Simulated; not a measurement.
Polymorphs of SiHg

Computed with an electronic-structure code, DFT PBE, scalar-relativistic, plane waves, PAW. All cells share a 420 eV cutoff and Γ-centred k meshes spaced at most about 0.3 Å⁻¹ (about 0.25 or finer for metals, 2π included). No spin polarisation.

Formation energies are uncorrected and refer to the elements' standard structures at the same level. The references include crystalline Hg.

These are static total energies at zero pressure. Larger cells and other orderings weren't all tried, so the list isn't exhaustive. No dispersion correction is applied, so the spacing and binding between layers, chains or molecules are poorly described (Cmcm), and this can change margins and order among such cells. These runs have no spin–orbit coupling, which can matter for Hg.

Invented guesses were relaxed alike, and ends that match in structure were merged. ΔE counts from the first row. Coordination counts Si atoms around Hg (those within 1.25 times the shortest such distance or 1.15 times the sum of covalent radii; the shortest distance is added where it is long for a bond). The ends were matched against large subsets of the Crystallography Open Database and the Materials Project, so a missing match doesn't prove that a structure is unreported.

| # | reached from | type and space group | atoms | Å³/atom | coordination | ΔE (meV/atom) | gap on mesh (eV) | in databases |
| --- | --- | --- | --- | --- | --- | --- | --- | --- |
| 1 | FeB type (Pnma), changed on relaxing | Cmcm (No. 63) | 4 | 23.6 | Hg 2 | 0 | 0.00 | no match |
| 2 | ordered superstructure of sc | P4/mmm (No. 123) | 2 | 21.5 | Hg 4 | 251 | 0.00 | no match |
| 3 | rock salt type (Fm-3m) | rock salt, Fm-3m (No. 225) | 2 | 21.2 | Hg 6 | 303 | 0.00 | no match |
| 4 | ScRh type (Pm-3m) | caesium chloride, Pm-3m (No. 221) | 2 | 20.5 | Hg 8 from 3.0 Å | 409 | 0.00 | no match |

The lowest: Space group Cmcm (No. 63), orthorhombic, a = 4.878 Å, b = 10.089 Å, c = 3.831 Å. Si has 2 Si at 2.38 Å and 2 Hg at 2.59 Å; Hg has 2 Si at 2.59 Å. Its energy over the elements is +0.23 eV/atom. The separate elements lie lower, so it is unstable against them. An observed structure of this formula, if there is one, may be missing.

```cif
data_structure
_symmetry_space_group_name_H-M 'Cmcm'
_symmetry_Int_Tables_number 63
_cell_length_a 4.8780
_cell_length_b 10.0886
_cell_length_c 3.8313
_cell_angle_alpha 90.000
_cell_angle_beta 90.000
_cell_angle_gamma 90.000
_cell_volume 188.55
loop_
_atom_site_label
_atom_site_type_symbol
_atom_site_symmetry_multiplicity
_atom_site_Wyckoff_symbol
_atom_site_fract_x
_atom_site_fract_y
_atom_site_fract_z
_atom_site_occupancy
Si1 Si 4 c 0.50000 0.43015 0.75000 1
Hg1 Hg 4 c 0.00000 0.34267 0.75000 1
```

The second: Space group P4/mmm (No. 123), tetragonal, a = 3.895 Å, c = 2.828 Å. Around Si lie 4 Hg at 2.75 Å and 2 Si at 2.83 Å; around Hg lie 4 Si at 2.75 Å and 2 Hg at 2.83 Å. Counting Si atoms around Hg, the first has Hg 2 and the second has Hg 4. The first holds Si–Si chains (shortest 2.38 Å); in the second the shortest Si–Si distance is 2.83 Å, near bonding range too. Cells relaxed within their symmetry can be saddle points. Some structure types and database cells were kept out of the candidates from the start, so a known form may be missing.
